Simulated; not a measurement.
Three rocksalt compounds, relaxed with r2SCAN in a PAW code. No spin polarisation and no zero-point or thermal motion.

```json
{"compound": "LaAs", "a (Å)": "6.204"}
{"compound": "LaP", "a (Å)": "6.075"}
{"compound": "PbSe", "a (Å)": "6.177"}
```

(1) What is the misfit strain of a coherent LaAs film on PbSe?

(2) By Vegard's law, which share x of LaP in (LaAs)₁₋ₓ(LaP)ₓ matches the substrate?

## Answers

(1) ε∥ = (a_sub − a_film)/a_film = (6.177 − 6.204)/6.204 = -0.44 %: the film is in compression in the plane. The functional's errors in lattice constants, up to about 1 %, are as large as this misfit, so measured constants can give another size or sign.

(2) (1 − x) × 6.204 + x × 6.075 = 6.177 gives x = (6.177 − 6.204)/(6.075 − 6.204) = 0.209.

Cost: 13 timed runs behind this (inputs of 2 atoms) took 0.91 to 20 s of wall time each (median 3.6 s), on 2 to 4 threads of Arm Neoverse N1 or Arm Neoverse V1. The hosts were shared, and the program was a development build.
